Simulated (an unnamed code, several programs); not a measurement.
Rocksalt LaSb, relaxed with r2SCAN in the unnamed code (plane waves, PAW): space group Fm-3m (No. 225), cubic; a = 6.563 Å in the conventional setting, 35.33 Å³ an atom. La is surrounded by 6 Sb at 3.28 Å; Sb is surrounded by 6 La at 3.28 Å. The cell was then scaled with its shape and fractional coordinates held. No spin polarisation and no zero-point or thermal motion.

```tsv
V (Å³/atom)	E (meV/atom)
33.213	24.55
34.272	5.82
35.332	0.00
37.452	19.80
```

Question: Pass a cubic E = c₀ + c₁u + c₂u² + c₃u³, with u = V − 35.067 Å³, through these points.

Answer: c₀ = 0.34, c₁ = -2.639, c₂ = 5.141, c₃ = -0.2576 (meV and Å³).

Question: Where is the minimum, and what bulk modulus follows?

Answer: dE/du = 0 at u = +0.262, so V₀ = 35.33 Å³. B = V₀ d²E/dV² = 35.33 × (2c₂ + 6c₃u) = 35.33 × 9.878 = 349 meV/Å³, and 1 meV/Å³ is 0.16022 GPa: 56 GPa. A third-order Birch-Murnaghan fit to all five points gives 35.33 Å³ and 55 GPa.

Question: Predict the energy and the pressure at the withheld volume, 36.392 Å³.

Answer: With u = +1.325: E ≈ 5.27 meV and P = −dE/dV ≈ -1.54 GPa. The run gives 5.23 meV and, from its stress, -1.54 GPa.

Time and hardware: 5 of the runs behind this (r2SCAN single point; inputs of 2 atoms) needed 2.4 to 2.6 s of wall time each (median 2.4 s), on 2 threads of Arm Neoverse V1. The hosts were shared, so the times are rough. The unnamed code was a development build.
